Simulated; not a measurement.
An input for a plane-wave PAW code:

```yaml
crystal:
  lattice:
    - [0.0, 2.661897636, 2.661897636]
    - [2.661897636, 0.0, 2.661897636]
    - [2.661897636, 2.661897636, 0.0]
  atoms:
    - { symbol: Te, position: [0.0, 0.0, 0.0] }
    - { symbol: O, position: [0.25, 0.25, 0.25] }
    - { symbol: O, position: [0.75, 0.75, 0.75] }
basis:
  ecutwfc: 420
  ecutrho_ratio: 4
kpoints:
  mp_grid: { grid: [10, 10, 10] }
  band_path:
    path:
      - [[0.0, 0.0, 0.0], [0.5, 0.0, 0.5], [0.625, 0.25, 0.625]]
      - [[0.375, 0.375, 0.75], [0.0, 0.0, 0.0], [0.5, 0.5, 0.5], [0.5, 0.25, 0.75], [0.5, 0.0, 0.5]]
    npoints: 14
hamiltonian:
  xc: pbesol
scf:
  occupations: { method: gaussian, width: 0.05 }
  n_extra_bands: 10
output:
  forces: true
  stress: true
  eigenvalues: true
  populations: true
  dos: { projected: true, de: 0.02, nscf_kmesh: { grid: [15, 15, 15] } }
  bader: false
```

The start was a prototype's sites filled with these elements. The Crystallography Open Database lists the compound in space groups Pbca, P41212, so this is a trial structure.

Problem. What will the run give?

Solution. Pressure 0.0 GPa, gap on the mesh 0.73 eV (PBEsol, scalar-relativistic).

What the program printed, in part:

```
scf.n_extra_bands = 10 over 14 filled bands (N_el = 28.0): the run solves 24 bands
Pseudopotentials: kind: paw
Pseudopotential: Te, paw, valence charge 16, recommended cutoff 420 eV (normal), Te.paw
Pseudopotential: O, paw, valence charge 6, recommended cutoff 420 eV (normal), O.paw
Crystal: 3 atoms, lattice volume = 37.723 Å³
Basis set: ecut = 420 eV, 725 PW (Γ), exchange–correlation on 54×54×54 points (8 copies of the dense FFT grid, shifted against one another)
Bands: 24, of which v1, the nominal top of the filled ones, is band 14 counted from 1 (13 counted from 0)
Symmetry: 48 space group operations
Space group: Fm-3m (ITA 225), of the structure as read, at distance tolerance 3.4e-5 Å
k-points: 47 of 1000
Initial density: superposition of atomic densities (neutral atoms: chi_scale 0, normalization atom), corrected by the library's trained network
Initial wavefunctions: pseudopotential atomic-orbital guess
Functional: x = pbesol(κ = 0.804, μ = 0.12346), c = pbesol(β = 0.046)
```

SCF trace (energy estimate counted from the last row):
```tsv
iteration	ΔE (eV)	density residual (eV)
1	-0.006	2.12e-2
2	-2.2e-03	8.99e-3
3	3.5e-05	4.16e-4
4	1.5e-05	1.25e-5
5	-1.0e-06	1.26e-6
6	0.000	7.14e-8
```

```
SCF 1 converged in 6 iterations: F = -8020.438890 eV  dr2 = 7.14e-8
NSCF: frozen V_eff on 86 k-points
NSCF: frozen V_eff on 120 k-points
SCF converged after 6 iterations
Free energy (F): -8020.438890 eV
E sigma→0 (E₀):  -8020.438890 eV
Fermi energy:    12.131206 eV
--- Per-component energies (eV) ---
  E_band       = -193.646650
  E_kinetic    = 530.345890
  E_local      = -1479.634565  (includes V_loc(G=0)·N_el)
  E_nonlocal   = -212.511539
  E_hartree    = 853.676927
  E_xc         = -270.137157
  E_vxc        = -292.381408  (∫ρ·V_xc dr)
  E_paw        = -4886.297006  (= ΣΔE_a)
  E_vpaw       = -446.837130  (= ΣTr[D̂ρ^β])
  E_aug_tail   = 0.004623  (compensation charges beyond the density's cutoff)
  E_ewald      = -2556.331454
  E_core_change = 0.445391  (= ΣΔE_core)
  E_smearing   =  0.000000  (= −TS)
--- Forces (eV/Å), atoms counted from 1 ---
  atom   1  Te     0.00000000     0.00000000     0.00000000
  atom   2  O      0.00000000     0.00000000     0.00000000
  atom   3  O      0.00000000     0.00000000     0.00000000
--- Stress (GPa, compression-positive) ---
       -0.000385       0.000000       0.000000
        0.000000      -0.000385       0.000000
        0.000000       0.000000      -0.000385
  P = ⅓ Tr σ = -0.0004 GPa (-0.004 kbar)
--- Löwdin populations: 3 sites ---
  site symbol       q [e]
     0     Te     14.1671
     1      O      6.8150
     2      O      6.8150
```

Absolute energies hang on the potentials; compare differences alone.

Kohn–Sham gaps of semilocal functionals lie under measured ones, often by a third or more. No spin–orbit coupling, a notable omission for heavy elements. A displaced or strained copy of the relaxed cell lay 9.9 meV/atom lower, so the structure isn't a true minimum at this level.

Timing: of two timed runs behind this (PBEsol single point; inputs of 3 atoms), the shorter took 3.2 s of wall time and the longer 3.6 s, on 4 threads (processor not recorded). The program was a development build.
